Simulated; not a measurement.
## Orbital-resolved density of states of LuAg

```
CELL_PARAMETERS angstrom
3.56693 0.00000 0.00000
0.00000 3.56693 0.00000
0.00000 0.00000 3.56693
ATOMIC_POSITIONS crystal
Ag 0.00000 0.00000 0.00000
Lu 0.50000 0.50000 0.50000
```

Atom numbers follow the list: Ag1, Lu2.

The structure comes from a relaxation in the same program, started in the CsCl type, and has space group Pm-3m. Whether it is a known phase or the ground state wasn't checked.

Spin–orbit coupling is left out, though it moves levels of the heavy atoms by tenths of an eV or more.

These are results of DFT, PBE, all-electron LAPW, scalar-relativistic, not measurements.

Settings: a Γ-centred 12×12×12 k mesh, Fermi–Dirac smearing of 0.08 eV, basis error target 0.25 meV/atom, no spin polarisation.

States per eV for one atom of each kind, in 0.4 eV bins named by their centres, from the Fermi level, projected on a minimal set of Löwdin-orthogonalised atomic shells; orbitals are real harmonics on the Cartesian axes, equal curves share a column, and empty bins are left out, as is all above 4.1 eV, near the top of the computed bands.

Lu2 4f:

```
# E all fz3 fxz2=fyz2 fz(x2-y2) fxyz fx(x2-3y2)=fy(3x2-y2)
-5.9 0.19 0.03 0.03 0.03 0.02 0.03
-5.5 32.51 4.76 4.62 4.54 4.62 4.68
-5.1 1.79 0.16 0.30 0.38 0.17 0.24
-4.7 0.45 0.05 0.04 0.04 0.18 0.04
-4.3 0.02 0.00 0.00 0.00 0.01 0.00
-3.9 0.01 0.00 0.00 0.00 0.00 0.00
```

Ag1 4d:

```
# E all dz2=dx2-y2 dxz=dyz=dxy
-6.3 0.01 0.00 0.00
-5.9 0.49 0.03 0.14
-5.5 4.90 0.89 1.04
-5.1 10.15 1.95 2.08
-4.7 6.58 1.22 1.38
-4.3 1.15 0.47 0.07
-3.9 0.15 0.03 0.03
-3.5 0.11 0.03 0.02
-3.1 0.10 0.03 0.01
-2.7 0.13 0.06 0.01
-2.3 0.13 0.06 0.00
-1.9 0.05 0.02 0.00
-1.5 0.05 0.01 0.01
-1.1 0.07 0.02 0.01
-0.7 0.09 0.03 0.01
-0.3 0.06 0.02 0.00
0.1 0.06 0.03 0.00
0.5 0.12 0.06 0.00
0.9 0.07 0.03 0.00
1.3 0.04 0.00 0.01
1.7 0.06 0.00 0.02
2.1 0.04 0.00 0.01
2.5 0.05 0.00 0.02
2.9 0.05 0.00 0.02
3.3 0.05 0.00 0.02
3.7 0.10 0.00 0.03
```

Lu2 5d:

```
# E all dz2=dx2-y2 dxz=dyz=dxy
-6.3 0.01 0.00 0.00
-5.9 0.06 0.02 0.01
-5.5 0.37 0.10 0.06
-5.1 0.55 0.10 0.12
-4.7 0.17 0.02 0.05
-4.3 0.08 0.02 0.01
-3.9 0.11 0.03 0.02
-3.5 0.15 0.03 0.03
-3.1 0.20 0.02 0.05
-2.7 0.33 0.01 0.11
-2.3 0.43 0.02 0.13
-1.9 0.27 0.04 0.06
-1.5 0.25 0.06 0.04
-1.1 0.71 0.10 0.17
-0.7 0.97 0.12 0.24
-0.3 0.72 0.10 0.17
0.1 0.78 0.15 0.16
0.5 2.10 0.79 0.17
0.9 1.26 0.49 0.09
1.3 0.70 0.25 0.07
1.7 1.88 0.50 0.30
2.1 1.17 0.19 0.26
2.5 1.58 0.13 0.44
2.9 1.18 0.10 0.33
3.3 1.10 0.16 0.26
3.7 1.97 0.19 0.53
```

Ag1 5s:

```
# E all
-7.1 0.01
-6.7 0.06
-6.3 0.09
-5.9 0.14
-5.5 0.23
-5.1 0.17
-4.7 0.10
-4.3 0.12
-3.9 0.14
-3.5 0.15
-3.1 0.19
-2.7 0.29
-2.3 0.27
-1.9 0.11
-1.5 0.07
-1.1 0.06
-0.7 0.06
-0.3 0.05
0.1 0.05
0.5 0.04
0.9 0.02
1.3 0.03
1.7 0.05
2.1 0.02
2.5 0.04
2.9 0.06
3.3 0.06
3.7 0.04
```

Lu2 6s:

```
# E all
-7.1 0.01
-6.7 0.07
-6.3 0.11
-5.9 0.20
-5.5 0.36
-5.1 0.08
-4.7 0.05
-4.3 0.11
-3.9 0.14
-3.5 0.14
-3.1 0.12
-2.7 0.06
-2.3 0.05
-1.9 0.08
-1.5 0.12
-1.1 0.19
-0.7 0.23
-0.3 0.08
0.1 0.04
0.5 0.02
1.3 0.02
1.7 0.14
2.1 0.14
2.5 0.16
2.9 0.16
3.3 0.11
3.7 0.07
```

The run behind this (2 atoms in its input) took 2.1 min (wall time) on one thread of Intel Xeon at 2.5 GHz (Skylake/Cascade Lake), with a peak memory of 0.58 GiB. Launch command: `dft run input.yaml --threads 1 --pin off --max-ram 2048MiB --backend cpu --events-out ev --progress --plain --runs-dir out`. The host was shared, and the program was a development build.
